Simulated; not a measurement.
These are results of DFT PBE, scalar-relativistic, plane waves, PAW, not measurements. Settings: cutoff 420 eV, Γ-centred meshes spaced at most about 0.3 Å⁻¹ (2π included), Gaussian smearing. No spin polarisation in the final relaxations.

All energies are static (0 K, no zero-point motion).

Two forms of GaB₅Sb₆ were relaxed alike.

1.

```cif
data_structure
_symmetry_space_group_name_H-M 'C222'
_symmetry_Int_Tables_number 21
_cell_length_a 5.4315
_cell_length_b 16.2610
_cell_length_c 5.4335
_cell_angle_alpha 90.000
_cell_angle_beta 90.000
_cell_angle_gamma 90.000
_cell_volume 479.90
loop_
_atom_site_label
_atom_site_type_symbol
_atom_site_symmetry_multiplicity
_atom_site_Wyckoff_symbol
_atom_site_fract_x
_atom_site_fract_y
_atom_site_fract_z
_atom_site_occupancy
Ga1 Ga 2 d 0.00000 0.00000 0.50000 1
B1 B 4 g 0.50000 0.67202 0.00000 1
B2 B 2 b 0.50000 0.00000 0.00000 1
B3 B 4 h 0.50000 0.83135 0.50000 1
Sb1 Sb 8 l 0.73154 0.90950 0.22992 1
Sb2 Sb 4 k 0.25000 0.75000 0.26012 1
```

2.

```cif
data_structure
_symmetry_space_group_name_H-M 'P31m'
_symmetry_Int_Tables_number 157
_cell_length_a 6.6153
_cell_length_b 6.6153
_cell_length_c 6.3001
_cell_angle_alpha 90.000
_cell_angle_beta 90.000
_cell_angle_gamma 120.000
_cell_volume 238.77
loop_
_atom_site_label
_atom_site_type_symbol
_atom_site_symmetry_multiplicity
_atom_site_Wyckoff_symbol
_atom_site_fract_x
_atom_site_fract_y
_atom_site_fract_z
_atom_site_occupancy
Ga1 Ga 1 a 0.00000 0.00000 0.50257 1
B1 B 2 b 0.33333 0.66667 0.49920 1
B2 B 3 c 0.00000 0.65672 0.00012 1
Sb1 Sb 2 b 0.33333 0.66667 0.86745 1
Sb2 Sb 1 a 0.00000 0.00000 0.91398 1
Sb3 Sb 3 c 0.00000 0.63149 0.36640 1
```

Question: Which would you expect to be lower, and how large is the difference?

Answer: Cell 2 is lower, by 18 meV/atom. Cell 1 has Ga and B ordered on zinc blende sites, space group C222 (No. 21), 20.0 Å³/atom and a gap of 0.31 eV on its mesh; cell 2 has Ga and B ordered on wurtzite sites, space group P31m (No. 157), 19.9 Å³/atom and a gap of 0.53 eV. Even the lower one lies +0.35 eV/atom against the reference forms of the elements (uncorrected), so neither is stable at this level. In cell 1, Ga is surrounded by 4 Sb at 2.54 Å; around B on a site of symmetry 2 lie 4 Sb at 2.33 Å; Sb on a site of symmetry 1 is surrounded by 3 B at 2.30–2.33 Å and 1 Ga at 2.54 Å; 3 more sites not described. In cell 2, Ga has 4 Sb at 2.58–2.59 Å; around B on a site of symmetry 3 lie 4 Sb at 2.26–2.32 Å; around Sb on a site of symmetry 3 lie 4 B at 2.32–2.33 Å; 3 more sites not described. Both come from invented guesses.

Spin–orbit coupling, which can matter for Sb, is left out. Kohn–Sham gaps at this level usually fall short of measured ones. The missing spin–orbit coupling can work the other way here. Cells relaxed within their symmetry can be saddle points.

The two cells share the same nearest-neighbour chemistry: in both, two thirds of the Sb atoms bind three B and one Ga, and the rest bind four B. The small energy difference must therefore come from stacking, longer-range cation order and the way strain is relieved. Ga is much larger than B, so a boron-rich framework compresses the Ga–Sb bonds. These are longer in cell 2, at 2.58–2.59 Å against 2.54 Å, which suggests that its lower energy comes partly from easier relaxation around Ga. Because stacking and cation order change together, the result doesn't show a general preference for wurtzite, and III–V antimonides normally favour zinc blende.

The much larger cost relative to the elements probably reflects the strong multicentre bonding given up by elemental boron and the poor size match between B and Sb. Since GaSb is itself a stable compound, separation into GaSb, boron and antimony should be more favourable still than separation into the elements alone.

Of two of the runs behind this (PBE cell relaxation; inputs of 12 atoms), the shorter needed 56 s of wall time and the longer 3 min, on one thread of Intel Xeon 6975P-C (Granite Rapids). Launch command: `dft run input.yaml --threads 1 --pin off --max-ram 2560MiB --backend cpu --events-out ev --progress --plain --runs-dir out`. The hosts were shared, and the program was a development build.
